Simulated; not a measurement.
## CaB6: a first pass over candidate cells

All numbers below come from an electronic-structure code, DFT PBE, scalar-relativistic, plane waves, PAW. Each cell gets a short relaxation within its symmetry: 420 eV, a coarse mesh through Γ, smearing of 0.2 eV, at most 16 steps to 0.08 eV/Å and 0.8 GPa. No spin polarisation. Energies are free energies per atom, good to about 0.1 eV/atom between metallic cells, end volumes are rough, and groups of ends are read at 0.1 Å.

The candidates are structure types from databases with the species swapped and random cells on Wyckoff sites, with guessed sizes.

| # | made from | sites | V start (Å³/atom) |
| --- | --- | --- | --- |
| 1 | random sites (F-43m) | Ca 4b; B 24g | 11.2 |
| 2 | random sites (R32) | Ca 3a; B 18f | 10.2 |
| 3 | random sites (P6/mmm) | Ca 1b; B 4h, 2e | 10.3 |
| 4 | random sites (Pmmm) | Ca 1f; B 2q, 4v | 12.4 |
| 5 | random sites (P4) | Ca 1a; B 4d, 2c | 11.0 |
| 6 | random sites (Pm-3m) | Ca 1b; B 6e | 11.7 |
| 7 | random sites (Amm2) | Ca 2b; B 4c, 4e, 4c | 10.7 |
| 8 | random sites (P6/mmm) | Ca 1a; B 6k | 10.2 |
| 9 | random sites (P-1) | Ca 1g; B 2i, 2i, 1d, 1f | 10.1 |
| 10 | Zn6Mo cell (Fm-3m) | Ca 4a; B 24d | 10.5 |
| 11 | random sites (Fm-3m) | Ca 4a; B 24e | 11.6 |
| 12 | random sites (P-62m) | Ca 1b; B 6k | 10.8 |
| 13 | random sites (I222) | Ca 2a; B 8k, 2d, 2b | 12.2 |
| 14 | GdB6 cell (Pm-3m) | Ca 1a; B 6f | 9.5 |
| 15 | random sites (P6/mmm) | Ca 1a; B 2d, 4h | 10.2 |
| 16 | RhF6 cell (Im-3m) | Ca 2a; B 12e | 13.4 |
| 17 | random sites (C2/m) | Ca 2d; B 2b, 4g, 4f, 2a | 10.8 |
| 18 | random sites (P-62m) | Ca 1a; B 1b, 3f, 2d | 11.2 |
| 19 | random sites (R-3m) | Ca 3a; B 18h | 11.0 |
| 20 | random sites (R-3m) | Ca 3b; B 18g | 12.0 |
| 21 | random sites (Cmmm) | Ca 2d; B 4h, 4i, 4i | 10.0 |
| 22 | random sites (P6/mmm) | Ca 1b; B 6j | 11.5 |
| 23 | random sites (P6/mmm) | Ca 1b; B 6l | 10.5 |
| 24 | random sites (Pm-3) | Ca 1a; B 6g | 10.5 |
| 25 | random sites (R3m) | Ca 3a; B 18c | 10.6 |
| 26 | random sites (R-3m) | Ca 3b; B 9d, 9e | 12.1 |
| 27 | random sites (P6/mmm) | Ca 1b; B 6m | 12.2 |
| 28 | random sites (R3m) | Ca 3a; B 9b, 9b | 10.3 |

**Question.** What does the screen give?

**Answer.** The lowest end has space group Pm-3m (No. 221) and 10.2 Å³/atom; candidates 6 and 14 both fall into it. The lowest start before relaxing, candidate 14, is one of them.

```
 #  E start (eV/atom)  E end (eV/atom)  end group  V end (Å³/atom)       finished  same end as
14               0.05             0.00      Pm-3m             10.2            yes            -
 6               1.70             0.00      Pm-3m             10.2            yes           14
 9               3.03             0.64        P-1             11.0  stopped early            -
 5               3.65             0.70     P4/mmm             14.0            yes            -
20               2.81             0.71       R-3m             11.0            yes            -
28               2.26             0.72        R3m             12.6  stopped early            -
 2               3.68             0.75       R-3m             11.9            yes            -
12               6.80             0.84     P6/mmm             22.9            yes            -
25               3.75             0.87       R-3m             14.3            yes            -
22               1.18             0.88     P6/mmm             14.4            yes            -
 4               2.55             0.88       Pmmm             11.2            yes            -
 8               3.62             0.90     P6/mmm             14.4            yes           22
17               2.48             0.96       C2/m             11.1            yes            -
23               2.03             1.01     P6/mmm             15.3            yes            -
15               1.52             1.04     P6/mmm             13.4            yes            -
19               2.72             1.06       R-3m             17.5  stopped early            -
 7               3.90             1.15       Amm2             14.4  stopped early            -
 3               1.80             1.16     P6/mmm             10.1            yes            -
13               2.27             1.16      I-42m             11.3  stopped early            -
 1               1.78             1.45      F-43m             15.4            yes            -
21               3.24             1.61       Cmmm             15.4            yes            -
11               6.76             1.63      Fm-3m             18.0            yes            -
27               2.32             2.07     P6/mmm             18.2            yes            -
26               2.56             2.24      Fm-3m              9.8            yes            -
10               2.26             2.24      Fm-3m              9.8            yes           26
24               2.97             2.73       Pm-3             14.2            yes            -
18               3.12             3.01     P6/mmm             10.6            yes            -
16               5.32             3.10      Im-3m             20.2            yes            -
```

Energies count from the lowest end; groups are read at 0.1 Å. Cells stopped early, at the step cap or the time limit, are upper bounds. Ends are matched loosely, so a merged end can be a slightly distorted copy, and ends listed apart can be strained forms of one structure.

The runs shown took about 7.7 CPU minutes on Intel(R) Xeon(R) Processor @ 2.30GHz, a shared host. Some types were kept out of the candidates beforehand, so the set may lack a known form.
